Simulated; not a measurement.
The cell was built from the rocksalt type and relaxed in the same program; it needn't be a known or the stable phase. The listed cell was then made from it by scaling, straining or moving an atom.

TlBr: DFT, PBE, all-electron LAPW, scalar-relativistic. What sets it apart from a plain run of this crystal: volume scaled by 1.02.

Command: `dft run input.yaml --threads 1 --pin off --max-ram 2048MiB --backend cpu --events-out ev --progress --plain --runs-dir out` The run took about 11 s on 1 thread of a shared machine.

```yaml
crystal:
  lattice:
    - [0.0, 3.4098338004, 3.4098338004]
    - [3.4098338004, 0.0, 3.4098338004]
    - [3.4098338004, 3.4098338004, 0.0]
  atoms:
    - { symbol: Tl, position: [0.0, 0.0, 0.0] }
    - { symbol: Br, position: [0.5, 0.5, 0.5] }
kpoints:
  mp_grid: { grid: [12, 12, 12] }
scf:
  occupations: { method: fermi_dirac, width: 0.05 }
hamiltonian:
  xc: pbe
  pseudopotentials: { kind: all_electron, lapw: { basis_error: 0.001 } }
output:
  forces: true
  stress: true
  eigenvalues: true
```

Output (standing set-up lines are left out):

```
LAPW: plane waves up to 6.059 Å⁻¹, error target 1.0e-3 eV per atom; small_component_spin mean_spin; Br in spheres of 1.581 Å, 25 of its electrons in bands, Dirac shells []; Tl in spheres of 1.829 Å, 35 of its electrons in bands, Dirac shells []
Crystal: 2 atoms, lattice volume = 79.292 Å³
Basis set: ecut = 139.86056805391436 eV, 307 PW (Γ), exchange–correlation at level 2
iter 1 solved again at ethr=9.52e-4 eV; its pass at ethr=1.00e-1 eV (dr2=5.71e-1 eV) is discarded
SCF iter   1: F=—  HF=-621703.412921 eV  |F-HF|=—  |Δ(HF+E_count)|=         —  Δρ=1.56e-2  dr2=5.71e-1  ethr=9.52e-4  ⟨swp⟩=2.2  Hψ=15655  notcnv=0
preconditioner: auto → none  [insulator: Δε(μ)=2.795 eV  Ē_g=14.104 eV  σ=0.050 eV  W_gap=1.00  n_scr=14 (ndim 8)  ℏωp=18.6 eV  f_vac=0.309  D(μ)=0.00/eV (n_scr^D=0)  ε∞_Penn≈2.7]
iter 2 solved again at ethr=5.92e-6 eV; its pass at ethr=9.52e-4 eV (dr2=3.55e-3 eV) is discarded
SCF iter   2: F=—  HF=-621703.150507 eV  |F-HF|=—  |Δ(HF+E_count)|=   2.62e-1  Δρ=2.28e-3  dr2=3.55e-3  ethr=5.92e-6  ⟨swp⟩=2.0  Hψ=13032  notcnv=0
SCF iter   3: F=—  HF=-621703.136091 eV  |F-HF|=—  |Δ(HF+E_count)|=   1.44e-2  Δρ=2.08e-3  dr2=9.42e-3  ethr=5.91e-6  ⟨swp⟩=3.0  Hψ=8375  notcnv=0
SCF iter   4: F=—  HF=-621703.138752 eV  |F-HF|=—  |Δ(HF+E_count)|=   2.66e-3  Δρ=6.43e-4  dr2=8.34e-4  ethr=5.91e-6  ⟨swp⟩=3.0  Hψ=8121  notcnv=0
SCF iter   5: F=—  HF=-621703.139089 eV  |F-HF|=—  |Δ(HF+E_count)|=   3.36e-4  Δρ=1.07e-4  dr2=1.54e-5  ethr=1.39e-6  ⟨swp⟩=3.0  Hψ=7823  notcnv=0
SCF iter   6: F=—  HF=-621703.139115 eV  |F-HF|=—  |Δ(HF+E_count)|=   2.59e-5  Δρ=3.29e-5  dr2=1.40e-6  ethr=2.57e-8  ⟨swp⟩=3.0  Hψ=7959  notcnv=0
SCF iter   7: F=-621703.139119 eV  HF=-621703.139119 eV  |F-HF|=7.35e-8  |Δ(HF+E_count)|=   4.71e-6  Δρ=6.08e-6  dr2=7.46e-8  ethr=2.34e-9  ⟨swp⟩=3.0  Hψ=8036  notcnv=0
SCF 1 converged in 7 iterations: F = -621703.139119 eV  dr2 = 7.46e-8
SCF converged after 7 iterations
Free energy (F): -621703.139119 eV
Harris-Foulkes:  -621703.139119 eV  (|F-HF|=7.35e-8)
Internal energy: -621703.139119 eV  (E = F + TS)
E sigma→0 (E₀):  -621703.139119 eV
Fermi energy:    6.830563 eV
--- Per-component energies (eV) ---
  E_band       = -4046.874010
  E_kinetic    = 705253.608812
  E_xc         = -12867.519678
  E_electrostatic = -1314089.228253  (all electrons and nuclei)
  E_smearing   = -0.000000  (= −TS)
  E_closure    = 0.000000  (closes the sum)
  E_atoms      = -621697.529778  (free atoms, spherical and without spin; not in F)
  Σ components = -621703.139119   (vs F -621703.139119, Δ=0.00e0)
  Basis errors (estimates in eV, not in F): energy 3.6e-4 per atom: plane waves 3.3e-4 (1.8e-4 summed), levels above the bands 9.6e-66, relativity 5.2e-8, radial functions 3.0e-5, core shells 5.5e-10; eigenvalues (radial functions only) 1.2e-4; not estimated: angular momenta, meshes, grids; target (lapw.basis_error) 1.0e-3; muffin-tin radii Br 1.581 Å, Tl 1.829 Å
--- Forces (eV/Å), atoms counted from 1 ---
  atom   1  Tl    -0.00000000     0.00000000     0.00000000
  atom   2  Br     0.00000000     0.00000000     0.00000000
  max |Σ_I F_I| component: 5.42e-31 eV/Å
--- Stress (GPa, compression-positive) ---
       -0.301652       0.000000       0.000000
        0.000000      -0.301652      -0.000000
        0.000000      -0.000000      -0.301652
  P = ⅓ Tr σ = -0.3017 GPa (-3.017 kbar)
--- Band table (eV; the first three rows and the last of 72) ---
  k-point 0: bands = ["-225.0160", "-160.4313", "-160.4313", "-160.4313", "-119.5170", "-102.8301", "-102.8285", "-102.8285", "-102.8285", "-102.8273", "-102.8273", "-102.8273", "-64.7590", "-64.7590", "-64.7590", "-53.7257", "-53.7257", "-53.7254", "-53.7254", "-53.7254", "-7.8106", "-4.2761", "-4.2761", "-4.2761", "-4.2661", "-4.2661", "1.5843", "4.3038", "4.3038", "4.3038", "11.7208", "11.7208", "11.7208", "13.9073", "13.9073", "13.9073"]
  k-point 1: bands = ["-225.0160", "-160.4313", "-160.4313", "-160.4313", "-119.5170", "-102.8301", "-102.8285", "-102.8285", "-102.8285", "-102.8273", "-102.8273", "-102.8273", "-64.7590", "-64.7590", "-64.7590", "-53.7257", "-53.7257", "-53.7254", "-53.7254", "-53.7254", "-7.8027", "-4.2759", "-4.2751", "-4.2751", "-4.2670", "-4.2670", "1.5193", "4.3114", "4.3114", "4.3932", "11.2040", "11.5255", "11.5255", "13.7934", "14.0318", "14.0318"]
  k-point 2: bands = ["-225.0160", "-160.4313", "-160.4313", "-160.4313", "-119.5170", "-102.8301", "-102.8285", "-102.8285", "-102.8285", "-102.8273", "-102.8273", "-102.8273", "-64.7590", "-64.7590", "-64.7590", "-53.7257", "-53.7257", "-53.7254", "-53.7254", "-53.7254", "-7.7809", "-4.2757", "-4.2753", "-4.2753", "-4.2668", "-4.2668", "1.3574", "4.3326", "4.3326", "4.6275", "10.2941", "11.0911", "11.0911", "13.6467", "14.3542", "14.3542"]
  k-point 71: bands = ["-225.0160", "-160.4313", "-160.4313", "-160.4313", "-119.5170", "-102.8301", "-102.8285", "-102.8285", "-102.8285", "-102.8273", "-102.8273", "-102.8273", "-64.7590", "-64.7590", "-64.7590", "-53.7257", "-53.7257", "-53.7253", "-53.7253", "-53.7253", "-7.6913", "-4.2703", "-4.2676", "-4.2676", "-4.2444", "-4.2051", "1.4863", "3.4529", "3.4529", "4.9358", "9.6127", "10.6748", "10.6748", "14.6039", "14.6039", "16.9272"]
```
